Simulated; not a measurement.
# BP: a single-point run

Wanted: a converged single-point run for BP, and a check of what comes out. The structure is shown as the input types it.

Computed with an electronic-structure code (density functional or hybrid calculation with the settings of its input, plane waves (as first typed), unless a step's input says otherwise).

4 further runs of the same task are left out: 4 that didn't finish.

## Step 1: The structure to begin with

It takes space group F-43m (No. 216, cubic). Conventional cell: a = 4.537 Å, b = 4.537 Å, c = 4.537 Å, α = 90.00°, β = 90.00°, γ = 90.00°. Around B (site symmetry -43m) lie 4 P at 1.96 Å. P (site symmetry -43m) is surrounded by 4 B at 1.96 Å.

Coordinates:

```
B P
1.0
     0.00000    2.26832    2.26832
     2.26832    0.00000    2.26832
     2.26832    2.26832    0.00000
B P
1 1
Direct
  0.00000 0.00000 0.00000
  0.25000 0.25000 0.25000
```

## Step 2: The run

input.yaml

```yaml
crystal:
  lattice:
    - [0.0, 2.268315684, 2.268315684]
    - [2.268315684, 0.0, 2.268315684]
    - [2.268315684, 2.268315684, 0.0]
  atoms:
    - { symbol: B, position: [0.0, 0.0, 0.0] }
    - { symbol: P, position: [0.25, 0.25, 0.25] }
kpoints:
  mp_grid: { grid: [1, 1, 1] }
hamiltonian:
  xc: hse06
scf:
  occupations: { method: fixed }
  n_extra_bands: 4
output:
  forces: true
  stress: true
  eigenvalues: true
```

The run is started by

```bash
$ dft run input.yaml --threads 4 --pin off --max-ram 3686MiB --backend cpu --events-out ev --progress --plain --runs-dir out
```

**Question.** How will this run end, and is anything wrong with its input?

This run ends as converged, with warnings (stress exchange threshold loose, stress scf threshold loose). It gives a pressure of 102 GPa, which is large; a structure far from rest gives such values too, whatever the setting.

The suspect setting: kpoints.mp_grid.grid is [1, 1, 1]. One k-point can't sample the Brillouin zone of so small a cell.

To check: set kpoints.mp_grid.grid to [4, 4, 4].

Cost: of two timed runs behind this (inputs of 2 atoms), the shorter took 4.2 s of wall time and the longer 7.8 s, on 4 threads (processor not recorded). Among them: HSE06 single point, 7.8 s. The program was a development build.
